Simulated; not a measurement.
Theory: DFT PBE, scalar-relativistic, plane waves, PAW. All cells share a 420 eV cutoff and Γ-centred k meshes spaced at most about 0.3 Å⁻¹ (about 0.25 or finer for metals, 2π included). No spin polarisation.

These are static total energies at zero pressure.

Question: Order these relaxed structures of SnGe₂P₂ by energy, lowest first, with the energy over the lowest of them.
A.

```
CELL_PARAMETERS angstrom
-2.84201 2.84201 4.62114
2.84201 -2.84201 4.62114
2.84201 2.84201 -4.62114
ATOMIC_POSITIONS crystal
Sn 0.00000 0.00000 0.00000
Ge 0.50000 0.00000 0.50000
Ge 0.00000 0.50000 0.50000
P 0.75000 0.25000 0.50000
P 0.25000 0.75000 0.50000
```

B.

```
CELL_PARAMETERS angstrom
4.26435 0.00000 0.00000
-2.13218 3.69304 0.00000
0.00000 0.00000 7.13985
ATOMIC_POSITIONS crystal
Sn 0.00000 0.00000 0.00000
Ge 0.33333 0.66667 0.63564
Ge 0.66667 0.33333 0.36436
P 0.33333 0.66667 0.24517
P 0.66667 0.33333 0.75483
```

Answer: B (0 meV/atom), A (590 meV/atom). Forms: B P-3m1; A I4/mmm. Both come from invented guesses. The lowest form computed isn't among them: it has space group I4/mmm (No. 139), 20.1 Å³/atom and lies 34 meV/atom below the best shown. Even the lowest of the cells shown lies +0.26 eV/atom against the elements.

Cells relaxed within their symmetry can be saddle points. Some types were kept out of the candidates beforehand, so the set may lack a known form.
